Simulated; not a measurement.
Method: DFT PBE, scalar-relativistic, plane waves, PAW. Several structures of Te2Pb3Se were relaxed, and the powder pattern of one of them was computed from 10° to 70° in 2θ (λ = 1.5406 Å; lines under 1 % are left out).

Cu Kα1 powder pattern (kinematic, no thermal factors).
| 2θ (°) | relative intensity |
| --- | --- |
| 13.63 | 5 |
| 20.89 | 6 |
| 23.48 | 12 |
| 24.50 | 1 |
| 27.46 | 44 |
| 28.41 | 100 |
| 28.61 | 8 |
| 33.63 | 2 |
| 34.59 | 31 |
| 34.92 | 2 |
| 38.62 | 19 |
| 40.07 | 18 |
| 41.71 | 2 |
| 44.31 | 2 |
| 44.72 | 41 |
| 46.23 | 1 |
| 46.97 | 4 |
| 48.04 | 18 |
| 48.76 | 3 |
| 49.27 | 18 |
| 53.40 | 2 |
| 54.18 | 1 |
| 56.68 | 4 |
| 56.87 | 12 |
| 57.21 | 2 |
| 58.14 | 2 |
| 59.22 | 2 |
| 60.35 | 1 |
| 60.71 | 1 |
| 62.80 | 1 |
| 63.75 | 9 |
| 64.28 | 16 |
| 65.79 | 10 |
| 67.30 | 4 |
| 67.82 | 2 |
| 69.28 | 4 |

Question: Which structure gives it?
A.

Space group I4/mmm (No. 139). a = 4.573 Å, b = 4.573 Å, c = 19.342 Å, α = 90.00°, β = 90.00°, γ = 90.00°
```
atom  site  symmetry       x       y       z
  Te    4e       4mm  0.5000  0.5000  0.3318
  Pb    4e       4mm  0.5000  0.5000  0.1603
  Pb    2a     4/mmm  0.0000  0.0000  0.0000
  Se    2b     4/mmm  0.5000  0.5000  0.0000
```

B.

Space group P-3m1 (No. 164). a = 4.560 Å, b = 4.560 Å, c = 11.172 Å, α = 90.00°, β = 90.00°, γ = 120.00°
```tsv
atom	site	symmetry	x	y	z
Te	2d	3m.	0.3333	0.6667	0.6734
Pb	2d	3m.	0.6667	0.3333	0.8473
Pb	1b	-3m.	0.0000	0.0000	0.5000
Se	1a	-3m.	0.0000	0.0000	0.0000
```

C.

Space group Imm2 (No. 44). a = 4.563 Å, b = 19.333 Å, c = 4.631 Å, α = 90.00°, β = 90.00°, γ = 90.00°
```csv
atom,site,symmetry,x,y,z
Te,4d,m..,0.0000,0.3317,0.9882
Pb,4d,m..,0.0000,0.1611,0.0035
Pb,2b,mm2,0.5000,0.0000,0.5502
Se,2a,mm2,0.0000,0.0000,0.9735
```

D.

Space group Cmcm (No. 63). a = 4.497 Å, b = 12.981 Å, c = 13.978 Å, α = 90.00°, β = 90.00°, γ = 90.00°
| atom | site | symmetry | x | y | z |
| --- | --- | --- | --- | --- | --- |
| Te | 8f | m.. | 0.0000 | 0.1270 | 0.9208 |
| Pb | 8f | m.. | 0.0000 | 0.3623 | 0.9075 |
| Pb | 4c | m2m | 0.0000 | 0.3592 | 0.2500 |
| Se | 4c | m2m | 0.0000 | 0.1416 | 0.2500 |

Answer: D. Its strongest line, at 2θ = 28.41°, has d = λ/(2 sin θ) = 3.140 Å and is the (1 1 3) reflection of the conventional Cmcm cell with a = 4.497 Å, b = 12.981 Å, c = 13.978 Å. The others have their strongest lines at 27.6° (A); 27.6° (B); 27.4° (C).

The cells needn't be stable.
